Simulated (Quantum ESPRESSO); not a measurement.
Ga2O3:

```
Ga O
1.0
     2.68302   -1.54994    0.00000
     2.68302    1.54994    0.00000
    -0.02214    0.00000    7.68807
Ga O
2 3
Direct
  0.66685 0.66685 0.31037
  0.33315 0.33315 0.68963
  0.00000 0.00000 0.50000
  0.66820 0.66820 0.82365
  0.33180 0.33180 0.17635
```

The cell was built by a generator and needn't be a form met in nature.

```yaml
Program: Quantum ESPRESSO 7.5
Task: single point
Functional: PBE
Potentials_or_basis: SSSP 1.3 efficiency PBE
Cutoff: 952 eV
Density_cutoff: 7619 eV
k_mesh: 10 × 10 × 4
Occupations: fermi-dirac, width 0.05 eV
Spin: no spin polarisation
```

On this cell: pressure -19.1 GPa; largest force 3.499 eV/Å; band gap on the k mesh 1.46 eV, direct.

The same run follows on a disturbed copy (atoms moved at random, drawn with an rms of 0.05 Å):

```xyz
5
Lattice="2.6830 -1.5499 0.0000 2.6830 1.5499 0.0000 -0.0221 0.0000 7.6881" Properties=species:S:1:pos:R:3 pbc="T T T"
Ga    3.5965    0.0022    2.3907
Ga    1.7807    0.0201    5.2659
O    -0.0015   -0.0302    3.8250
O     3.5836   -0.0428    6.2713
O     1.7977   -0.0467    1.3768
```

What changes?

The energy moves by -31.1 meV/atom; pressure -17.8 GPa; largest force 3.314 eV/Å; band gap on the k mesh 1.52 eV, direct.

Forces on the atoms (eV/Å):
```
Ga  -0.045 -0.141 -2.791
Ga   0.095 -0.208  2.704
O   -0.011 -0.124  0.016
O   -0.093  0.270 -3.236
O    0.054  0.203  3.307
```

Stress tensor (GPa, compression positive):
```
-16.82  -0.14  -0.38
 -0.14 -16.37   0.17
 -0.38   0.17 -20.09
```

Caveats: so large a pressure means that the cell lies far from this level's equilibrium, or that cutoff or potentials fall short (some runs); forces of over 1 eV/Å show positions far from the minimum, so gaps and moduli don't describe the material at rest (some runs).

A k mesh can miss the band edges.

Time and hardware: of two timed runs behind this (PBE single point; inputs of 5 atoms), the shorter took 7.7 min of wall time and the longer 16 min, on one thread of Arm Neoverse V1. Launch command: `OMP_NUM_THREADS=1 pw.x -in pw.in > pw.out`. The hosts were shared with other jobs, which can slow a run.
